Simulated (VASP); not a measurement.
# K: nudged elastic band

K, slab, 13 atoms in the cell. PBE, nudged elastic band; PAW potentials K_sv (PBE set).

Path: K hops from a hollow site to the next hollow site of K(100); Moving images: 1.

## Input

INCAR.step1:
```
SYSTEM = K
ALGO = Normal
EDIFF = 1E-6
EDIFFG = -0.02
ENCUT = 300
IBRION = 2
ISIF = 2
ISMEAR = 1
KPAR = 2
LASPH = .True.
LCHARG = .False.
LREAL = .False.
LWAVE = .False.
NELM = 100
NSW = 100
POTIM = 0.5
PREC = Normal
SIGMA = 0.1
```

INCAR.step3:
```
SYSTEM = K
ALGO = Normal
EDIFF = 1E-6
EDIFFG = -0.05
ENCUT = 300
IBRION = 1
IMAGES = 1
ISMEAR = 1
KPAR = 2
LASPH = .True.
LCHARG = .False.
LREAL = .False.
LWAVE = .False.
NELM = 100
NSW = 200
POTIM = 0.3
PREC = Normal
SIGMA = 0.1
SPRING = -5
```

KPOINTS:
```
k-points
0
Gamma
  2 2 1
```

00/POSCAR:
```
K
1.0
   10.7902340668      0.0000000000      0.0000000000
    0.0000000000     10.7902340668      0.0000000000
    0.0000000000      0.0000000000     20.5651170334
K
13
Selective dynamics
Direct
    0.0000000000      0.0000000000      0.2917561806  F F F
    0.5000000000      0.0000000000      0.2917561806  F F F
    0.0000000000      0.5000000000      0.2917561806  F F F
    0.5000000000      0.5000000000      0.2917561806  F F F
    0.2500000000      0.2500000000      0.4228260089  T T T
    0.7500000000      0.2500000000      0.4203931025  T T T
    0.2500000000      0.7500000000      0.4203931025  T T T
    0.7500000000      0.7500000000      0.4084967928  T T T
    0.9805974611      0.9805974611      0.5447415813  T T T
    0.5194025389      0.9805974611      0.5447415813  T T T
    0.9805974611      0.5194025389      0.5447415813  T T T
    0.5194025389      0.5194025389      0.5447415813  T T T
    0.2500000000      0.2500000000      0.6363527587  T T T
```

01/POSCAR:
```
K
1.0
   10.7902340668      0.0000000000      0.0000000000
    0.0000000000     10.7902340668      0.0000000000
    0.0000000000      0.0000000000     20.5651170334
K
13
Selective dynamics
Direct
    0.0000000000      0.0000000000      0.2917561806  F F F
    0.5000000000      0.0000000000      0.2917561806  F F F
    0.0000000000      0.5000000000      0.2917561806  F F F
    0.5000000000      0.5000000000      0.2917561806  F F F
    0.2496769883      0.2500001676      0.4213165984  T T T
    0.7503191970      0.2500001669      0.4213006708  T T T
    0.2498563602      0.7499941973      0.4143610461  T T T
    0.7501392215      0.7499941734      0.4143197081  T T T
    0.9990973371      0.9807313771      0.5448026747  T T T
    0.5005386882      0.9731238703      0.5421090832  T T T
    0.9990973411      0.5192686350      0.5448026666  T T T
    0.5005386882      0.5268757125      0.5421092535  T T T
    0.5002276093      0.2500109451      0.6423373891  T T T
```

02/POSCAR:
```
K
1.0
   10.7902340668      0.0000000000      0.0000000000
    0.0000000000     10.7902340668      0.0000000000
    0.0000000000      0.0000000000     20.5651170334
K
13
Selective dynamics
Direct
    0.0000000000      0.0000000000      0.2917561806  F F F
    0.5000000000      0.0000000000      0.2917561806  F F F
    0.0000000000      0.5000000000      0.2917561806  F F F
    0.5000000000      0.5000000000      0.2917561806  F F F
    0.2500000000      0.2500000000      0.4203930608  T T T
    0.7500000000      0.2500000000      0.4228258281  T T T
    0.2500000000      0.7500000000      0.4084960170  T T T
    0.7500000000      0.7500000000      0.4203930608  T T T
    1.0194024706      0.9805975294      0.5447414728  T T T
    0.4805975294      0.9805975294      0.5447414728  T T T
    1.0194024706      0.5194024706      0.5447414728  T T T
    0.4805975294      0.5194024706      0.5447414728  T T T
    0.7500000000      0.2500000000      0.6363524831  T T T
```

POSCAR.step1:
```
K
1.0
   10.7902340668      0.0000000000      0.0000000000
    0.0000000000     10.7902340668      0.0000000000
    0.0000000000      0.0000000000     20.5651170334
K
13
Selective dynamics
Direct
    0.0000000000      0.0000000000      0.2917561806  F F F
    0.5000000000      0.0000000000      0.2917561806  F F F
    0.0000000000      0.5000000000      0.2917561806  F F F
    0.5000000000      0.5000000000      0.2917561806  F F F
    0.2500000000      0.2500000000      0.4229277423  T T T
    0.7500000000      0.2500000000      0.4229277423  T T T
    0.2500000000      0.7500000000      0.4229277423  T T T
    0.7500000000      0.7500000000      0.4229277423  T T T
    0.0000000000      0.0000000000      0.5540993039  T T T
    0.5000000000      0.0000000000      0.5540993039  T T T
    0.0000000000      0.5000000000      0.5540993039  T T T
    0.5000000000      0.5000000000      0.5540993039  T T T
    0.2500000000      0.2500000000      0.6124505401  T T T
```

POSCAR.step2:
```
K
1.0
   10.7902340668      0.0000000000      0.0000000000
    0.0000000000     10.7902340668      0.0000000000
    0.0000000000      0.0000000000     20.5651170334
K
13
Selective dynamics
Direct
    0.0000000000      0.0000000000      0.2917561806  F F F
    0.5000000000      0.0000000000      0.2917561806  F F F
    0.0000000000      0.5000000000      0.2917561806  F F F
    0.5000000000      0.5000000000      0.2917561806  F F F
    0.2500000000      0.2500000000      0.4229277423  T T T
    0.7500000000      0.2500000000      0.4229277423  T T T
    0.2500000000      0.7500000000      0.4229277423  T T T
    0.7500000000      0.7500000000      0.4229277423  T T T
    0.0000000000      0.0000000000      0.5540993039  T T T
    0.5000000000      0.0000000000      0.5540993039  T T T
    0.0000000000      0.5000000000      0.5540993039  T T T
    0.5000000000      0.5000000000      0.5540993039  T T T
   -0.2500000000      0.2500000000      0.6124505401  T T T
```

Commands (each step's output is kept before the next begins):
```
cat potpaw_PBE.64/K_sv/POTCAR > POTCAR
cp INCAR.step1 INCAR
cp POSCAR.step1 POSCAR
mpirun -np 8 vasp_std > vasp.out
cp POSCAR.step2 POSCAR
mpirun -np 8 vasp_std > vasp.out
# 00 and 02 hold the relaxed ends; the images between are interpolated (pair-distance (IDPP))
cp INCAR.step3 INCAR
mpirun -np 8 vasp_std > vasp.out
```

## Result

- Barrier (eV): 0.169
- Barrier of the reverse step (eV): 0.169
- Energy of the second end over the first (eV): 0.000
- Top of the path (share of its length): 0.50
- Length of the path (Å): 5.72
- Steps of the band: 7
- Ionic steps, all stages: 29
- Electronic steps, all stages: 419

Energy along the relaxed band:

| Image | Distance along the path (Å) | Energy above the first end (eV) | Slope along the path (eV/Å) | Largest force across the path (eV/Å) |
|---|---|---|---|---|
| 0 | 0.000 | 0.000 | relaxed end |  |
| 1 | 2.859 | 0.169 | -0.001 | 0.044 |
| 2 | 5.717 | -0.000 | relaxed end |  |

The slab is body-centred cubic K(100), in-plane cell 10.79 × 10.79 Å, with 2 × 2 k points.

The two ends have the same energy within 0.01 eV.

Limits: the slab is thin and the surface cell small, so the value carries both errors; a single image in the middle can't show two humps with a dip between them, and says nothing of the springs.

VASP 6.6.1 took 1016 s on 8 cores (Intel Xeon 6975P-C (Granite Rapids)), a shared host.
